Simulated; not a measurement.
Trial structure of AlAs, not yet relaxed:

```
Al As
1.0
     3.85403    0.00000    0.00000
    -1.92702    3.33769    0.00000
     0.00000    0.00000   12.58716
Al As
4 4
Direct
  0.00000 0.00000 0.09375
  0.00000 0.00000 0.59375
  0.33333 0.66667 0.34375
  0.66667 0.33333 0.84375
  0.00000 0.00000 0.40625
  0.00000 0.00000 0.90625
  0.33333 0.66667 0.15625
  0.66667 0.33333 0.65625
```

Computed with an electronic-structure code, DFT PBE, scalar-relativistic, plane waves, PAW. Cutoff 420 eV; k points 6×6×2 on the computed 8-atom cell (Γ-centred); Gaussian smearing, width 0.10 eV; no spin polarisation.

The zero of energy is the elements' standard structures at the same level; no fitted shifts are applied.

Task: Estimate its pressure, forces and energy as it stands.

Result: The pressure is 13.7 GPa (the mean over three directions, positive in compression), the largest force is 0.09 eV/Å, and the energy is −0.36 eV/atom against the elements. The shortest distance is 2.36 Å.

Task: How much does it gain on relaxing, and where does it end?

Result: Relaxing gains about 0.13 eV/atom in 8 ionic steps and ends at −0.486 eV/atom on the finer mesh. The symmetry stays P6_3mc (No. 186). The volume per atom grows by 16.0 %, from 20.2 to 23.5 Å³. The shortest distance goes from 2.36 Å (Al–As) to 2.48 Å (Al–As). Conventional cell: a = 4.046 Å, c = 13.256 Å. Al on its first site has 4 As at 2.48 Å; Al on its second site has 4 As at 2.48–2.49 Å; As on its first site has 4 Al at 2.48 Å; 1 more site not described.

The last run used a 12×12×2 mesh (in the run's order of axes) for its 8-atom cell and Gaussian smearing of 0.02 eV. The reference form of As is held partly by dispersion forces, which this level lacks. The relaxation can't lower the symmetry of the start. A structure relaxed within its symmetry needn't be a true minimum.

Wall-clock times with 8 atoms in the input, where recorded: PBE single point, 13 s; PBE cell relaxation (2 runs), 82 s to 2.2 min each. They ran on one thread of Intel Xeon at 2.5 GHz (Skylake/Cascade Lake). Launch command: `dft run input.yaml --threads 1 --pin off --max-ram 2560MiB --backend cpu --events-out ev --progress --plain --runs-dir out`. The times give a sense of scale, and aren't a controlled comparison. The hosts were shared, and the program was a development build.
